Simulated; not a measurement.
## BeH2 (P4_1) at 2 levels of theory

One geometry, relaxed with PBE; plane waves with PAW potentials, scalar-relativistic. No spin polarisation. Gaps are the least over mesh and band path; pressure is positive in compression.

```cif
data_structure
_symmetry_space_group_name_H-M 'P4_1'
_symmetry_Int_Tables_number 76
_cell_length_a 5.1716
_cell_length_b 5.1716
_cell_length_c 4.0539
_cell_angle_alpha 90.000
_cell_angle_beta 90.000
_cell_angle_gamma 90.000
_cell_volume 108.42
loop_
_atom_site_label
_atom_site_type_symbol
_atom_site_symmetry_multiplicity
_atom_site_Wyckoff_symbol
_atom_site_fract_x
_atom_site_fract_y
_atom_site_fract_z
_atom_site_occupancy
Be1 Be 4 a 0.35568 0.00195 0.78899 1
H1 H 4 a 0.51710 0.12808 0.55319 1
H2 H 4 a 0.20394 0.21497 0.89398 1
```

```json
{"level": "PBE", "cutoff (eV)": "420", "k mesh": "6×6×6", "gap (eV)": "5.95", "pressure (GPa)": "0.0"}
```

Problem. What comes out on the same cell with r2SCAN?

Solution.
```
 level  cutoff (eV)  k mesh  gap (eV)  pressure (GPa)
r2SCAN          500   6×6×6      6.43            -0.8
```

The cell was found from a structure generator's guess, not taken from experiment.

Wall-clock times with 12 atoms in the input, where recorded: PBE cell relaxation, 12 s; PBE single point, 39 s; r2SCAN single point, 72 s. They ran on one thread of Intel Xeon Platinum 8488C (Sapphire Rapids). The times give a sense of scale, and aren't a controlled comparison. The hosts were shared, so the times are rough. The program was a development build.
